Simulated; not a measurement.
A simulated pattern of a form of KCoF3. Kinematic powder pattern with Cu Kα radiation (1.5418 Å), neutral-atom form factors and the Lorentz–polarisation factor, no thermal motion; peaks from 8° to 90° over 1 % of the strongest.

```tsv
2θ (°)	d (Å)	I (%)
21.36	4.159	32
22.25	3.995	14
30.39	2.941	53
31.04	2.881	100
37.99	2.369	11
43.52	2.079	69
45.40	1.998	30
48.97	1.860	6.5
49.41	1.845	6.4
50.69	1.801	5.8
54.41	1.686	38
55.62	1.653	18
63.24	1.470	19
64.70	1.441	35
67.57	1.386	1.1
67.92	1.380	2.1
68.99	1.361	4.0
71.77	1.315	7.8
72.12	1.310	7.7
74.86	1.268	6.9
76.21	1.249	1.0
81.23	1.184	16
83.88	1.153	1.1
85.20	1.139	1.0
88.15	1.108	9.1
89.14	1.099	8.9
```

The cell is a computed one, relaxed with DFT PBE, scalar-relativistic, plane waves, PAW, from a structure search; it needn't be the ground state.

**Question.** Which cell and structure give it?

**Answer.** Space group P4/mmm (No. 123), tetragonal, a = 4.159 Å, c = 3.996 Å. K is surrounded by 12 F at 2.88–2.94 Å and 8 Co at 3.56 Å; around Co lie 6 F at 2.00–2.08 Å and 8 K at 3.56 Å; F on a site of symmetry 4/mmm is surrounded by 2 Co at 2.00 Å, 8 F at 2.88 Å and 4 K at 2.94 Å; F on a site of symmetry mmm has 2 Co at 2.08 Å, 4 K at 2.88 Å and 8 F at 2.88–2.94 Å.

```cif
data_structure
_symmetry_space_group_name_H-M 'P4/mmm'
_symmetry_Int_Tables_number 123
_cell_length_a 4.1591
_cell_length_b 4.1591
_cell_length_c 3.9955
_cell_angle_alpha 90.000
_cell_angle_beta 90.000
_cell_angle_gamma 90.000
_cell_volume 69.11
loop_
_atom_site_label
_atom_site_type_symbol
_atom_site_symmetry_multiplicity
_atom_site_Wyckoff_symbol
_atom_site_fract_x
_atom_site_fract_y
_atom_site_fract_z
_atom_site_occupancy
K1 K 1 d 0.50000 0.50000 0.50000 1
Co1 Co 1 a 0.00000 0.00000 0.00000 1
F1 F 1 b 0.00000 0.00000 0.50000 1
F2 F 2 f 0.50000 0.00000 0.00000 1
```

This is the computed cell; others can give like lines.

Cost: one of the runs behind this, the PBE cell relaxation (10 atoms in its input), took 4.5 min on one thread of Arm Neoverse V2, with a peak memory of 0.76 GiB. The command was `dft run input.yaml --threads 1 --pin off --max-ram 2560MiB --backend cpu --events-out ev --progress --plain --runs-dir out`. The host was shared, so the time is rough. The program was a development build.
